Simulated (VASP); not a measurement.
Runs of VASP 6.6.1 on LaAl. All rows change the cell; the cell of one of them follows. Symmetry: Fm-3m, No. 225, cubic system. Conventional cell: a = 6.407 Å, b = 6.407 Å, c = 6.407 Å, α = 90.00°, β = 90.00°, γ = 90.00°. La (site symmetry m-3m) is surrounded by 6 Al at 3.20 Å. Al (site symmetry m-3m) is surrounded by 6 La at 3.20 Å. The cell was built by a generator and needn't be a form met in nature.

```tsv
task	cell	k mesh	cutoff (eV)	gap on the mesh (eV)	pressure (GPa)	relaxed volume (Å³/atom)
single point	species swapped into the HoTe type (Fm-3m, No. 225)	6 × 6 × 6	520	none	0.0	-
relaxation of cell and atoms	relaxed from: species swapped into the HoTe type (Fm-3m, No. 225)	16 × 16 × 16	600	none	0.0	32.83
single point	species swapped into the HoTe type (Fm-3m, No. 225)	16 × 16 × 16	520	none	-0.1	-
relaxation of cell and atoms	relaxed from: species swapped into the HoTe type (Fm-3m, No. 225)	6 × 6 × 6	600	none	0.0	(a)
```

Alike in all rows: level PBE; potentials or basis VASP PAW PBE potentials, release 64 (La, Al); no spin polarisation; smearing gaussian 0.1 eV.

Q: Estimate the missing entries.

A: (a) 32.89.

Caveats: the volume moved by over 15 % at a fixed basis, so the end points are rough (some runs).

A k mesh can miss the band edges, and the runs leave out spin-orbit coupling on La.

A gap of «none» marks a metal or a gap under the smearing width.

Wall time of the runs with 2 atoms in the input: PBE cell relaxation (2 runs), 56 s to 3.2 min each; PBE single point (2 runs), 22 s to 5.4 min each. They ran on one MPI rank of Intel Xeon Platinum 8488C (Sapphire Rapids). Launch command: `mpirun -np 1 vasp_std > vasp.out`. The times give a sense of scale, and aren't a controlled comparison. The hosts were shared, so the times are rough.
